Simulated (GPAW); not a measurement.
CuO:

```
Cu O
1.0
     3.42205    0.00000    0.00000
     0.00000    3.42205    0.00000
     0.00000    0.00000    4.26046
Cu O
2 2
Cartesian
  0.0000 1.7110 0.0000
  1.7110 0.0000 2.1302
  0.0000 0.0000 1.0651
  0.0000 0.0000 3.1953
```

Measurements of this composition are mostly on another form, of space group No. 15.

- Program: GPAW 26.7.0
- Task: relaxation of cell and atoms
- Functional: PW91
- Dispersion: D4
- Potentials or basis: PAW data sets generated in the run's folder for this functional
- Cutoff: 800 eV
- Basis: pw
- k mesh: 6 × 6 × 5
- Occupations: fermi-dirac, width 0.05 eV
- Spin: no spin polarisation

At the start: pressure -4.8 GPa; volume 12.47 Å³/atom.

**Question.** Where does the relaxation end?

**Answer.** Over 10 steps the energy falls by 386.1 meV/atom and the volume is 11.02 Å³/atom (-11.6 %); space group P4_2/mmc (No. 131, to 0.05 Å).

The path:
| step | energy change (eV) | largest force (eV/Å) | pressure (GPa) | volume (Å³) |
| --- | --- | --- | --- | --- |
| 1 | 0.0000 | 0.0000 | -4.78 | 49.89 |
| 2 | -0.0786 | 0.0000 | -4.65 | 49.69 |
| 3 | -0.7550 | 0.0001 | -3.31 | 47.90 |
| 4 | -1.2479 | 0.0001 | -1.46 | 46.22 |
| 5 | -1.5009 | 0.0000 | 0.60 | 44.64 |
| 6 | -1.5409 | 0.0000 | 1.52 | 43.79 |
| 7 | -1.5414 | 0.0000 | 1.38 | 43.77 |
| 8 | -1.5424 | 0.0000 | 0.98 | 43.83 |
| 9 | -1.5436 | 0.0000 | 0.37 | 43.98 |
| 10 | -1.5444 | 0.0000 | 0.03 | 44.09 |

Final structure:
```
CELL_PARAMETERS angstrom
2.92106 0.00000 0.00000
0.00000 2.92106 0.00000
0.00000 0.00000 5.16760
ATOMIC_POSITIONS crystal
Cu 0.00000 0.50000 0.00000
Cu 0.50000 0.00000 0.50000
O 0.00000 0.00000 0.25000
O 0.00000 0.00000 0.75000
```

Caveat: with this Cu data set, volumes or pressures lay over 1.5 % or 2 GPa off other programs in two to four cells of ten; the real-space grid changes only in steps as the cell moves; the run has no spin polarisation; pairwise dispersion overbinds metals, which lowers pressure and volume.

Time and hardware: the PW91+D4 cell relaxation behind this (4 atoms in its input) took 4.1 min on one thread of AMD EPYC 9R45 (Zen 5). The host was shared, so the time is rough.
